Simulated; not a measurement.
Energy ranking of CdTeS4 structures

Method: DFT PBE, scalar-relativistic, plane waves, PAW. All cells share a 420 eV cutoff and Γ-centred k meshes spaced at most about 0.3 Å⁻¹ (about 0.25 or finer for metals, 2π included). No spin polarisation.

The zero of energy is the elements' standard structures at the same level; no fitted shifts are applied.

Temperature and zero-point effects are left out. Larger cells and other orderings weren't all tried, so the list isn't exhaustive. The k mesh leaves some 4 meV/atom of noise in the energy of each metallic cell. No dispersion correction is applied, so the spacing and binding between layers, chains or molecules are poorly described (P-6m2 at 24.7 Å³/atom, P-6m2 at 26.3 Å³/atom, P-6m2 at 29.5 Å³/atom), and this can change margins and order among such cells. Spin–orbit coupling, which can matter for Te, is left out. The reference forms of S and Te are held partly by dispersion forces, which this level lacks.

Invented guesses were relaxed alike, and ends that match in structure were merged. ΔE counts from the first row. Coordination counts S or Te atoms around Cd (for each partner element, those within 1.25 times its shortest distance or 1.15 times the sum of covalent radii, where it is the nearest in units of that sum or under 1.3; a plus sign parts groups by distance over the sum of covalent radii; the shortest distance is added where it exceeds 1.18 times the sum of covalent radii). The ends were matched against large subsets of the Crystallography Open Database and the Materials Project, so a missing match doesn't prove that a structure is unreported.

```
#          reached from  type and space group  atoms  Å³/atom      coordination  ΔE (meV/atom)  gap on mesh (eV)  in databases
1   LiYGa4 type (P-6m2)       P-6m2 (No. 187)      6     24.7              Cd 6              0              0.00      no match
2   NbWSe4 type (P-6m2)       P-6m2 (No. 187)      6     26.3              Cd 6              3              0.00      no match
3           random cell      I4/mmm (No. 139)      6     22.5              Cd 8            136              0.00      no match
4  HoCu4Ni type (P-6m2)       P-6m2 (No. 187)      6     29.5            Cd 3+3            193              0.00      no match
5  PrFeNi4 type (P-6m2)       P-6m2 (No. 187)      6     23.8   Cd 3 from 4.0 Å            222              0.00      no match
6  MgCu4Sn type (F-43m)       F-43m (No. 216)      6     20.0  Cd 16 from 3.2 Å            579              0.00      no match
```

The first two are tied within the noise. The first: Space group P-6m2 (No. 187), hexagonal, a = 3.976 Å, c = 10.818 Å. Around Cd lie 6 S at 2.59 Å; Te has 6 S at 2.82 Å; around S on its first site lie 1 S at 2.41 Å and 3 Cd at 2.59 Å; S on its second site has 3 Te at 2.82 Å. Its energy over the elements is +0.25 eV/atom. A positive value: parting into the elements would lower its energy. An observed structure of this formula, if there is one, may be missing.

```
Cd Te S
1.0
     3.97610    0.00000    0.00000
    -1.98805    3.44340    0.00000
     0.00000    0.00000   10.81847
Cd Te S
1 1 4
Direct
  0.00000 0.00000 0.00000
  0.00000 0.00000 0.50000
  0.66667 0.33333 0.11138
  0.66667 0.33333 0.88862
  0.33333 0.66667 0.34808
  0.33333 0.66667 0.65192
```

The second: Space group P-6m2 (No. 187), hexagonal, a = 3.977 Å, c = 11.507 Å. Cd is surrounded by 6 S at 2.59 Å; around Te lie 6 S at 2.82 Å; S on its first site has 1 S at 2.38 Å and 3 Cd at 2.59 Å; S on its second site has 3 Te at 2.82 Å. Counting S or Te atoms around Cd, the first and the second both have Cd 6. The first and the second both hold S–S pairs. Cells relaxed within their symmetry can be saddle points.

```yaml
crystal:
  lattice:
    - [3.97739, 0.00000, 0.00000]
    - [-1.98870, 3.44452, 0.00000]
    - [0.00000, 0.00000, 11.50733]
  atoms:
    - { symbol: Cd, position: [0.00000, 0.00000, 0.50000] }
    - { symbol: Te, position: [0.66667, 0.33333, 0.00000] }
    - { symbol: S, position: [0.66667, 0.33333, 0.60333] }
    - { symbol: S, position: [0.00000, 0.00000, 0.85819] }
    - { symbol: S, position: [0.00000, 0.00000, 0.14181] }
    - { symbol: S, position: [0.66667, 0.33333, 0.39667] }
```
